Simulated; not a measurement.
Theory: DFT PBE, scalar-relativistic, plane waves, PAW. All cells share a 420 eV cutoff and Γ-centred k meshes spaced at most about 0.3 Å⁻¹ (about 0.25 or finer for metals, 2π included). No spin polarisation.

Temperature and zero-point effects are left out.

Two relaxed structures of Ta₂BrF₃:

1.

```
Ta Br F
1.0
     4.84896    0.00000    0.00000
    -2.42448    4.19933    0.00000
     0.00000    0.00000    4.49108
Ta Br F
2 1 3
Direct
  0.33333 0.66667 0.65415
  0.66667 0.33333 0.34585
  0.00000 0.00000 0.50000
  0.00000 0.50000 0.00000
  0.50000 0.00000 0.00000
  0.50000 0.50000 0.00000
```

2.

```
Ta Br F
1.0
     5.04137    0.00000    0.00000
    -2.52069    4.36595    0.00000
     0.00000    0.00000    3.79451
Ta Br F
2 1 3
Cartesian
  0.0000 2.9106 0.0000
  2.5207 1.4553 0.0000
  0.0000 0.0000 0.0000
  2.5207 0.0000 1.8973
  -1.2603 2.1830 1.8973
  1.2603 2.1830 1.8973
```

Question: Which is lower in energy, and by how much?

Answer: Cell 1 is lower, by 188 meV/atom. Cell 1 has space group P-3m1 (No. 164), 15.2 Å³/atom and no gap on its mesh; cell 2 has space group P6/mmm (No. 191), 13.9 Å³/atom and no gap. Counting Br or F atoms around Ta (for each partner element, those within 1.25 times its shortest distance or 1.15 times the sum of covalent radii, where it is the nearest in units of that sum or under 1.3), cell 1 has Ta 6 and cell 2 has Ta 9. The lower one is the more open, so pressure narrows the difference. In cell 1, Ta has 3 F at 2.09 Å, 3 Br at 2.88 Å and 3 Ta at 3.12 Å; around Br lie 6 Ta at 2.88 Å and 12 F at 3.30 Å; F is surrounded by 2 Ta at 2.09 Å, 4 F at 2.42 Å, 2 Ta at 3.25 Å and 4 Br at 3.30 Å. In cell 2, Ta is surrounded by 6 F at 2.39 Å, 3 Ta at 2.91 Å and 3 Br at 2.91 Å; around Br lie 6 Ta at 2.91 Å and 12 F at 3.15 Å; around F lie 4 Ta at 2.39 Å, 4 F at 2.52 Å and 4 Br at 3.15 Å. Both come from invented guesses.

Spin–orbit coupling, which can matter for Ta, is left out. Cells relaxed within their symmetry can be saddle points.
